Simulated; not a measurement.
An input:

```yaml
crystal:
  lattice:
    - [3.7418683744, 0.0, 0.0]
    - [-1.8709341872, 3.2405530699, 0.0]
    - [0.0, 0.0, 6.1565068037]
  atoms:
    - { symbol: Tm, position: [0.3333333333, 0.6666666667, 0.25], spin: 1.272, spin_axis: [0, 0, 1] }
    - { symbol: Tm, position: [0.6666666667, 0.3333333333, 0.75], spin: -1.266, spin_axis: [0, 0, 1] }
hamiltonian:
  xc: revpbe
  pseudopotentials:
    kind: paw_fr
    paw:
      Tm: "pseudopotentials/Tm.paw"
basis:
  ecutwfc: 420
  fft_grid_basis: typed
kpoints:
  mp_grid: { grid: [10, 10, 5], shift: [0, 0, 0] }
magnetization:
  noncollinear: true
  spin_orbit: true
scf:
  occupations: { method: fermi_dirac, width: 0.05 }
```

Terminal output

```
band count auto-derived: 60 (N_el = 46.0; filled up to band 46; 56 by the electrons, moments and atoms)
Engine: dft, x86_64-unknown-linux-gnu
Pseudopotentials: kind: paw_fr
Pseudopotential: Tm, paw_fr, valence charge 23, recommended cutoff 420 eV (normal) 
Functional definition: revPBE
  parameter kappa = 1.245
  parameter beta = 0.06672455060314922
  exchange = pbe_x(kappa = kappa, mu = beta*pi^2/3)
  correlation = pbe_c(beta = beta)
Crystal: 2 atoms, lattice volume = 74.652 Å³
Basis set: ecut = 420 eV, 1449 PW (Γ)
Bands: 60, of which v1, the nominal top of the filled ones, is band 46 counted from 1 (45 counted from 0)
Symmetry: 6 space group operations + 6 with time reversal
Magnetic group: BNS 187.213 (UNI 1443), of the structure as read, at distance tolerance 4.2e-5 Å
k-points: 66 of 500 (time reversal used)
Projection manifold: j_resolved (fully-relativistic pseudo-atomic orbitals)
Non-local potential: Tm, projectors of the file, l = 0: 3, l = 1: 4, l = 2: 4, l = 3: 6
PAW form: soft (Blöchl's): semilocal exchange-correlation on the pseudo side does not see the compensation charge
PAW frozen core: Tm, regenerated for the run's functional, and the local potential with it (the file was generated under x = pbe(κ = 0.804, μ = 0.2195149727645171), c = pbe(β = 0.06672455060314922))
PAW one-centre angular grid: Tm, 590 points (default); XC on 64 Gauss nodes
Initial density: superposition of atomic densities (chi_scale 0.1, normalization cell)
Starting moments: Σ|m| = 2.538 μB on 2 of 2 sites
Initial wavefunctions: pseudopotential atomic-orbital guess
Functional: x = revpbe(κ = 1.245, μ = 0.2195149727645171), c = pbe(β = 0.06672455060314922)
SCF iter   1: F=—  HF=-25870.320165 eV  |F-HF|=—  |Δ(HF+E_count)|=         —  Δρ=6.73e-2  dr2=1.27e-1  dr2_m=8.31e-1  ethr=3.10e-3  |M|=2.13e-3 ∫|m|=2.41e0 μB  |m|>n=0.0e0 m-floor=0.0e0 τ_xc=8.4e-16 mc-row=0.0e0  β_m=0.30  ⟨swp⟩=7.5  Hψ=20773  notcnv=0  defer=16
Mixer restart at iter 1: flushing history
spin=Noncollinear: Kerker preconditioning applied to the charge; magnetization (m_x, m_y, m_z) channels mix plain (no charge-response kernel on spin).
SCF iter   2: F=—  HF=-25870.450675 eV  |F-HF|=—  |Δ(HF+E_count)|=   1.31e-1  Δρ=4.92e-2  dr2=6.86e-2  dr2_m=4.46e-1  ethr=2.77e-4  |M|=1.69e-3 ∫|m|=2.41e0 μB  |m|>n=0.0e0 m-floor=0.0e0 τ_xc=7.1e-4 mc-row=0.0e0  β_m=0.65  ⟨swp⟩=3.1  Hψ=8398  notcnv=0  defer=190
SCF iter   3: F=—  HF=-25870.358770 eV  |F-HF|=—  |Δ(HF+E_count)|=   9.19e-2  Δρ=6.84e-3  dr2=2.94e-2  dr2_m=4.74e-4  ethr=1.49e-4  |M|=6.37e-4 ∫|m|=2.39e0 μB  |m|>n=0.0e0 m-floor=0.0e0 τ_xc=7.4e-4 mc-row=0.0e0  β_m=0.51  ⟨swp⟩=4.6  Hψ=10941  notcnv=0  defer=190
...
SCF iter  35: F=-25870.468603 eV  HF=-25870.468603 eV  |F-HF|=1.83e-8  |Δ(HF+E_count)|=   8.20e-9  Δρ=6.48e-6  dr2=2.08e-8  dr2_m=3.43e-9  ethr=2.17e-10  |M|=6.68e-6 ∫|m|=2.09e0 μB  |m|>n=0.0e0 m-floor=0.0e0 τ_xc=2.4e-3 mc-row=0.0e0  ⟨swp⟩=10.5  Hψ=14525  notcnv=0
SCF 1 converged in 35 iterations: F = -25870.468603 eV  dr2 = 2.08e-8
SCF converged after 35 iterations
Magnetization: |M| = 0.0000 μB,  M = (+0.0000, +0.0000, -0.0000) μB
Absolute magnetization: 2.3576 μB (∫|m|, with the PAW one-centre terms)
  site 0: m = (-0.0000, -0.0000, +0.8950) μB, |m| = 0.8950 μB  (R = 1.54 Å)
  site 1: m = (+0.0000, +0.0000, -0.8950) μB, |m| = 0.8950 μB  (R = 1.54 Å)
Free energy (F): -25870.468603 eV
Harris-Foulkes:  -25870.468603 eV  (|F-HF|=1.83e-8)
Internal energy: -25870.351882 eV  (E = F + TS)
E sigma→0 (E₀):  -25870.410242 eV
Entropy (-TS):   -0.116721 eV (-58.361 meV/atom)
Fermi energy:    9.968195 eV
--- Per-component energies (eV) ---
  E_band       = -69.368227
  E_kinetic    = 699.669396
  E_local      = -12885.252626  (includes V_loc(G=0)·N_el)
  E_nonlocal   = 3003.893647
  E_hartree    = 5411.253377
  E_xc         = -329.777116
  E_vxc        = -386.752181  (∫ρ·V_xc dr)
  E_paw        = -15186.933536  (= ΣΔE_a)
  E_vpaw       = -1323.413081  (= ΣTr[D̂ρ^β])
  E_aug_tail   = -0.000014  (compensation charges beyond the density's cutoff)
  E_ewald      = -6583.000547
  E_core_change = -0.204464  (= ΣΔE_core)
  E_smearing   = -0.116721  (= −TS)
  E_closure    = 0.000000  (closes the sum)
  Σ components = -25870.468603   (vs F -25870.468603, Δ=0.00e0)
--- Band table (eV; the first three rows and the last of 66) ---
  k-point 0: bands = ["-40.7025", "-40.7025", "-40.3126", "-40.3126", "-18.1159", "-18.1159", "-17.8989", "-17.8989", "-12.3988", "-12.3988", "-12.1969", "-12.1969", "-12.0584", "-12.0584", "-11.9487", "-11.9487", "4.9564", "4.9564", "7.8866", "7.8866", "7.9841", "7.9842", "8.0106", "8.0106", "8.1091", "8.1091", "8.2318", "8.2318", "8.3438", "8.3438", "8.5877", "8.5877", "8.9584", "8.9584", "9.1725", "9.1725", "9.2073", "9.2073", "9.4366", "9.4366", "9.6195", "9.6195", "9.7211", "9.7211", "9.9434", "9.9434", "10.0989", "10.0989", "10.2053", "10.2053", "12.4689", "12.4690", "12.4849", "12.4849", "12.6971", "12.6971", "12.9898", "12.9898", "13.2536", "13.2537"]
  k-point 1: bands = ["-40.7025", "-40.7025", "-40.3127", "-40.3127", "-18.1133", "-18.1133", "-17.9015", "-17.9015", "-12.3799", "-12.3799", "-12.1960", "-12.1960", "-12.0798", "-12.0798", "-11.9496", "-11.9496", "5.1771", "5.1771", "7.6438", "7.6438", "7.8863", "7.8863", "7.9925", "7.9925", "8.0111", "8.0111", "8.2302", "8.2302", "8.3437", "8.3437", "8.5855", "8.5855", "8.9600", "8.9600", "9.1681", "9.1681", "9.2102", "9.2102", "9.4368", "9.4368", "9.6210", "9.6210", "9.7293", "9.7293", "9.9417", "9.9417", "10.1006", "10.1006", "10.4478", "10.4478", "12.2360", "12.2360", "12.4114", "12.4114", "12.6169", "12.6169", "12.8470", "12.8470", "13.0796", "13.0796"]
  k-point 2: bands = ["-40.7024", "-40.7024", "-40.3128", "-40.3128", "-18.1089", "-18.1089", "-17.9058", "-17.9058", "-12.3418", "-12.3418", "-12.1946", "-12.1946", "-12.1219", "-12.1219", "-11.9512", "-11.9512", "5.8016", "5.8016", "6.7095", "6.7095", "7.8858", "7.8858", "7.9919", "7.9919", "8.0119", "8.0119", "8.2277", "8.2277", "8.3435", "8.3435", "8.5855", "8.5855", "8.9625", "8.9625", "9.1653", "9.1653", "9.2114", "9.2114", "9.4381", "9.4381", "9.6236", "9.6236", "9.7351", "9.7351", "9.9440", "9.9440", "10.1033", "10.1033", "10.9816", "10.9816", "11.6461", "11.6461", "12.4065", "12.4065", "12.5777", "12.5777", "12.5934", "12.5934", "12.7739", "12.7739"]
  k-point 65: bands = ["-40.6902", "-40.6902", "-40.3001", "-40.3001", "-18.1692", "-18.1692", "-17.9636", "-17.9636", "-12.4143", "-12.4143", "-12.3958", "-12.3958", "-12.1611", "-12.1611", "-12.1385", "-12.1385", "7.8736", "7.8736", "7.9936", "7.9936", "8.0065", "8.0065", "8.2492", "8.2492", "8.3127", "8.3127", "8.5738", "8.5738", "8.9048", "8.9048", "9.1565", "9.1565", "9.2283", "9.2283", "9.2836", "9.2836", "9.4631", "9.4631", "9.5571", "9.5571", "9.7047", "9.7047", "9.7580", "9.7581", "9.9241", "9.9241", "10.0590", "10.0590", "10.1773", "10.1773", "10.4216", "10.4216", "10.5854", "10.5854", "10.8627", "10.8627", "12.9542", "12.9542", "13.7318", "13.7318"]
```

With an open f shell the SCF can settle in more than one state.

Timing: the run behind this (2 atoms in its input) needed 2 min on 4 threads (processor not recorded). The program was a development build.
